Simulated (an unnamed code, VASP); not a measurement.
# Ni in VASP and in the unnamed code

```
CELL_PARAMETERS angstrom
2.62228 0.00000 0.00000
-1.31114 2.27096 0.00000
0.00000 0.00000 8.59883
ATOMIC_POSITIONS crystal
Ni 0.00000 0.00000 0.00000
Ni 0.00000 0.00000 0.50000
Ni 0.33333 0.66667 0.25000
Ni 0.66667 0.33333 0.75000
```

Alike in both runs: task single point; functional BLYP; k mesh 16 × 16 × 5; occupations fermi-dirac, width 0.1 eV; no spin polarisation.

```csv
,VASP,unnamed code
version,VASP 6.6.1,unnamed code
potentials or method,"VASP PAW PBE potentials, release 64 (Ni)","plane waves (420 eV) with PAW, scalar-relativistic"
plane-wave cutoff (eV),520,420
valence electrons in the cell,40,72
```

The unnamed code gave:

- pressure (GPa): -14.5

What did VASP give for the same quantities?

Pressure (GPa): -14.1.

The two sets of potentials don't hold the same shells in valence.

Caveats: the PAW data sets were made with another functional, which shifts forces and pressure a little (VASP); the run has no spin polarisation. Spin polarisation is off, so any magnetic state and its effect on volume and gap are missing.

How long it took:

|  | VASP | unnamed code |
| --- | --- | --- |
| wall time | not given | 5.3 s |
| run on | 1 core | 2 threads |
| processor | Intel Xeon 6975P-C (Granite Rapids) | AMD EPYC 7R43 (Zen 3) |
| launch command | `mpirun -np 1 vasp_std > vasp.out` | `dft run input.yaml --threads 2 --pin off --max-ram 5120MiB --backend cpu --events-out ev --progress --plain --runs-dir out` |

Each time is that of a single run on a shared host, so it is rough. A run may also have computed things that aren't shown. The unnamed code was a development build.
